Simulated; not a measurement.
# ZrGeTe (PbFCl-type structure)

The computed numbers are results of PBE, scalar-relativistic (no spin polarisation) in a plane-wave PAW code at 420 eV, 8×8×4 k-mesh, Gaussian smearing of 0.05 eV; PAW files: the program's generated set soft_2.

```
Zr Ge Te
1.0
     3.81447    0.00000    0.00000
     0.00000    3.81447    0.00000
     0.00000    0.00000    9.33732
Zr Ge Te
2 2 2
Direct
  0.50000 0.00000 0.23166
  0.00000 0.50000 0.76834
  0.00000 0.00000 0.00000
  0.50000 0.50000 0.00000
  0.50000 0.00000 0.63688
  0.00000 0.50000 0.36312
```

The Crystallography Open Database holds a cell of this formula and space group, from which this one stands far in volume, proportions or bonds. The database's entry of this formula in the relaxed cell's space group, P4/nmm, has axes of 3.866 × 3.866 × 8.599 Å and 21.42 Å³/atom (1964), the relaxed one 3.814 × 3.814 × 9.337 Å and 22.64.

The run above is the reference. The same cell was run again with other input settings; several of them aren't fit for production, so the rows show the settings' effect and aren't properties of the material.

```tsv
keys changed	outcome	ΔE (meV/atom)	P (GPa)	gap on the mesh (eV)	cell moment (μB)	largest force component (eV/Å)	SCF iterations	rough core-seconds	new warnings
none (reference)	converged	0.0	0.0	0.18	–	0.000	–	–	–
kpoints.mp_grid.grid: [8, 8, 4] → [6, 6, 3]; scf.algorithm: "direct_min"; scf.lower_state_search: "standard"	converged	5.0	0.1	metal	–	0.027	6	11	–
basis.ecutwfc: 420 → "450 eV"; scf.algorithm: "density_mixing"	converged	-0.4	0.0	0.18	–	0.000	7	8	–
crystal.symmetry: {"detect": false}; hamiltonian.hubbard: {"sites": [{"species": "Zr", "l": "d", "u_eff": 1.0}], "double_counting": "fll"}	converged	–	0.7	0.18	–	0.054	10	30	–
scf.convergence.dr2_threshold: 0.0001; crystal.symmetry: {"detect": false}	converged	0.0	0.0	0.18	–	0.000	6	17	force scf threshold loose; stress scf threshold loose
scf.occupations.width: 0.05 → null; scf.occupations.method: "gaussian" → "tetrahedron"	converged	0.0	0.0	0.18	–	0.000	7	6	band table not solved further; tetrahedron derivatives may miss energy slope
```

ΔE is the energy with the smearing extrapolated to zero. It is left out where the change alters the Hamiltonian or the spin treatment. The varied runs start from atomic densities (corrected by the program's trained start where that serves), with the default search for lower states unless a row changes it.

Question: What happens with these changes: hamiltonian.xc: "pbe" → "pbesol"?

Answer: outcome converged, P (GPa) -3.8, gap on the mesh (eV) 0.17, largest force component (eV/Å) 0.095, SCF iterations 7, rough core-seconds 7.

Question: What happens with these changes: scf.occupations.method: "gaussian" → "fermi_dirac"; kpoints.mp_grid.grid: [8, 8, 4] → [6, 6, 3]; scf.initial_density.chi_scale: 0.3?

Answer: outcome converged, ΔE (meV/atom) 4.6, P (GPa) 0.1, gap on the mesh (eV) metal, largest force component (eV/Å) 0.010, SCF iterations 10, rough core-seconds 4.

2 further runs (cut off, refused for memory, with changed atoms or starts, or in doubt) are left out.

For this crystal the k-mesh misses a band edge: under PBE at the relaxed cell a band path gives a gap of zero (metallic) where the mesh alone gives 0.18 eV, so gaps on the mesh are upper bounds.

Of the reference: Spin–orbit coupling, which matters for such heavy elements, is left out. The structure is layered, and this functional has no dispersion term, so the layers' spacing is poorly fixed, often too long, and so is what hangs on it.

Hardware used for the timed runs behind this: 4 threads of AMD EPYC 9R45 (Zen 5). The hosts were shared with other jobs. The program was a development build.
